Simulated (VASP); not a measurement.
A run of VASP 6.6.1:

The input INCAR:

```
SYSTEM = SnS
PREC = Accurate
ENCUT = 600
EDIFF = 1E-6
ISMEAR = -1
SIGMA = 0.05
LREAL = .FALSE.
LASPH = .TRUE.
NELM = 80
ALGO = Normal
ISIF = 3
LWAVE = .FALSE.
LCHARG = .FALSE.
GGA = B5
ALDAX = 1.0
AGGAX = 1.0
AGGAC = 1.0
ALDAC = 0.0
IVDW = 13
VDW_S6 = 1.0
VDW_S8 = 2.34076671
VDW_A1 = 0.44488865
VDW_A2 = 4.0933009
IBRION = 2
NSW = 60
EDIFFG = -0.01
```

The input KPOINTS:

```
regular mesh
0
G
  7 7 7
  0 0 0
```

Contents of POSCAR:

```
SnS
1.0
    3.6631762100      0.0000000000      0.0000000000
    0.0000000000      3.6631762100      0.0000000000
    0.0000000000      0.0000000000      3.6631762100
Sn S
1 1
Direct
    0.0000000000      0.0000000000      0.0000000000
    0.5000000000      0.5000000000      0.5000000000
```

Potentials or basis: VASP PAW PBE potentials, release 64 (Sn_d, S).

Run with:

```bash
$ cat potpaw_PBE.64/Sn_d/POTCAR potpaw_PBE.64/S/POTCAR > POTCAR
$ mpirun -np 1 vasp_std > vasp.out
```

Hardware: 1 thread of Intel(R) Xeon(R) Platinum 8375C CPU @ 2.90GHz (Ice Lake), on a shared host.

Q: How long does it take, and how much memory?

A: Wall time 2.6 min on 1 thread of Intel(R) Xeon(R) Platinum 8375C CPU @ 2.90GHz (Ice Lake), on a shared host, peak memory 0.18 GiB. Counts: scf iterations 92, k points 20, ion steps 12.
